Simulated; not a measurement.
Input and output of a single-point calculation on HgSe in the rocksalt structure (a plane-wave code, HSE06). The geometry is the r2SCAN minimum.

```yaml
crystal:
  lattice:
    - [0.0, 2.869316687, 2.869316687]
    - [2.869316687, 0.0, 2.869316687]
    - [2.869316687, 2.869316687, 0.0]
  atoms:
    - { symbol: Hg, position: [0.0, 0.0, 0.0] }
    - { symbol: Se, position: [0.5, 0.5, 0.5] }
kpoints:
  mp_grid: { grid: [6, 6, 6] }
hamiltonian:
  xc: hse06
scf:
  occupations: { method: fermi_dirac, width: 0.02 }
  n_extra_bands: 4
output:
  forces: true
  stress: true
  eigenvalues: true
  write_density: true
  write_potential: true
  elf: true
  volumetric_format: npy
```

Some lines of the output have been replaced by numbered gaps.
```
scf.n_extra_bands = 4 over 18 filled bands (N_el = 36.0): the run solves 22 bands
Functional definition: HSE06
Crystal: 2 atoms, lattice volume = 47.246 Å³
Basis set: ecut = 420 eV, 941 PW (Γ)
Symmetry: 48 space group operations
Space group: Fm-3m (ITA 225)
k-points: 16 of 216
[warm-up without exact exchange]
SCF 1 converged in 8 iterations: F = -19282.622626 eV  dr2 = 3.20e-11
[exact exchange on]
Exchange kernel: α = 0.2500, screened, ω = 0.2079 Å⁻¹, Wigner–Seitz truncation, v(0) = 1046.6910 eV·Å³, q-mesh 6×6×6
SCF 2 stopped early in 6 iterations: F = -19287.341414 eV  dr2 = 2.63e-5
hybrid outer 1: dexx = +5.380e-2 eV, tail = 2.81e-4 eV
SCF 3 converged in 5 iterations: F = -19287.341353 eV  dr2 = 1.42e-9
hybrid outer 2: dexx = +2.138e-6 eV, tail = 5.60e-8 eV, Δε = 7.96e-3 eV
Free energy (F): -19287.341354 eV
Internal energy: -19287.340223 eV  (E = F + TS)
E sigma→0 (E₀):  -19287.340788 eV
Entropy (-TS):   -0.001131 eV (-0.565 meV/atom)
[1]
--- Per-component energies (eV) ---
  E_band       = -872.976032
  E_kinetic    = 719.778320
  E_local      = -4918.740924
  E_nonlocal   = -519.557232
  E_hartree    = 2265.099508
  E_xc         = -258.592422
  E_vxc        = -285.141087
  E_exx        = -145.861804
  E_paw        = -11778.060228
  E_vpaw       = -107.794316
  E_ewald      = -4648.502731
  E_core_change = -2.903073
  E_smearing   = -0.001131
--- Stress (GPa, compression-positive) ---
        0.115235       0.000000       0.000000
        0.000000       0.115235       0.000000
        0.000000       0.000000       0.115235
  P = ⅓ Tr σ = 0.1152 GPa (1.152 kbar)
--- Band table (eV; the first three rows and the last of 16) ---
[2]
```

The rows of the band table are 0: (0, 0, 0) = Γ, 1: (0, 0, 1/6), 2: (0, 0, 1/3), 15: (1/6, -1/2, -1/3).

Question: What stood in the gaps? They hold the Fermi energy and the band table.

Answer:
```
[1]
Fermi energy:    11.169494 eV
[2]
  k-point 0: bands = […, 3.3384, 3.3384, 3.3384, 9.8750, 9.8750, 9.8750, 10.2971, 21.0695, 21.0695, 21.0695]
  k-point 1: bands = […, 3.2863, 3.3989, 3.3989, 7.5008, 10.1707, 10.1707, 12.7126, 18.6039, 19.6905, 19.6905]
  k-point 2: bands = […, 3.0311, 3.5312, 3.5312, 5.6855, 10.8067, 10.8067, 14.3207, 16.8992, 17.6925, 17.6925]
  k-point 15: bands = […, 3.4669, 3.6951, 4.1411, 6.7594, 7.0239, 7.8351, 12.4899, 18.4176, 18.9508, 20.2417]
```
The trailing digits, and the zero of the energies, depend on the potentials and thresholds.

With HSE06 the bands overlap by 1.91 eV (counted from 1, band 18 peaks at L and band 19 bottoms out at X): no gap. (Only one starting filling was tried, which a hybrid may keep.) Edges are sought over the mesh and the listed points. The mean stress, +0.1 GPa, is small, and the program warns that its thresholds are loose for a hybrid's stress.

Command: `dft run input.yaml --threads 2 --pin off --max-ram 2211MiB --backend cpu --events-out ev --progress --plain --runs-dir out`. Wall time 45 s on 2 threads of Arm Neoverse N1 (shared host), load about 0.9 per core; peak host memory 1.6 GiB.

Simulation only: spin-unpolarised, and no claim that this is the phase found in nature.

No spin-orbit coupling is included; it can move band edges with weight on the heavy atoms by tenths of an eV.

Overlapping bands make a metal at that level, for which these meshes are coarse; small forces, stresses and energy differences are uncertain.

The meshes of the hybrids are coarse, so their gaps aren't converged to the digits shown.
